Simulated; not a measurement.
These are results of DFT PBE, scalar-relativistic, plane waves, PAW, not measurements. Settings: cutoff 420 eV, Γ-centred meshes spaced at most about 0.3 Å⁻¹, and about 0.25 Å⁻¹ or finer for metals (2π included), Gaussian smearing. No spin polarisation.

These are static total energies at zero pressure.

Two forms of RuW₂ were relaxed alike.

A.

```
CELL_PARAMETERS angstrom
-1.40243 1.89923 4.36887
1.40243 -1.89923 4.36887
1.40243 1.89923 -4.36887
ATOMIC_POSITIONS crystal
Ru 0.00000 0.00000 0.00000
W 0.33746 0.33746 0.00000
W 0.66254 0.66254 0.00000
```

B.

```
CELL_PARAMETERS angstrom
3.18769 0.00000 0.00000
0.00000 3.18769 0.00000
0.00000 0.00000 9.24503
ATOMIC_POSITIONS crystal
Ru 0.00000 0.50000 0.89982
Ru 0.50000 0.00000 0.10018
W 0.00000 0.50000 0.58274
W 0.50000 0.00000 0.41726
W 0.50000 0.00000 0.76438
W 0.00000 0.50000 0.23563
```

**Question.** Which would you expect to be lower, and how large is the difference?

**Answer.** B is lower, by 92 meV/atom. A has Ru and W ordered on fcc sites, space group Immm (No. 71), 15.5 Å³/atom and no gap on its mesh; B has space group P4/nmm (No. 129), 15.7 Å³/atom and no gap. Counting all near atoms (those within 1.25 times the shortest distance at each site; a plus sign parts nearer from farther groups; a slash parts the counts of unlike sites), A has Ru 12, W 12 and B has Ru 4+10, W 14/8+6. Even the lower one lies +0.12 eV/atom against the reference forms of the elements (uncorrected), so neither is stable at this level. In A, Ru is surrounded by 8 W at 2.76 Å, 2 Ru at 2.80 Å and 2 W at 2.95 Å; W has 4 Ru at 2.76 Å, 7 W at 2.80–2.84 Å and 1 Ru at 2.95 Å. In B, Ru has 4 W at 2.58 Å, 4 Ru at 2.92 Å, 1 W at 2.93 Å, 1 W at 3.10 Å and 4 Ru at 3.19 Å; around W on its first site lie 8 W at 2.72–2.81 Å, 1 Ru at 2.93 Å and 5 W at 3.19–3.21 Å; W on its second site has 4 Ru at 2.58 Å, 4 W at 2.81 Å, 1 Ru at 3.10 Å and 5 W at 3.19–3.21 Å. Both come from invented guesses.

These runs have no spin–orbit coupling, which can matter for W. Cells relaxed within their symmetry can be saddle points.
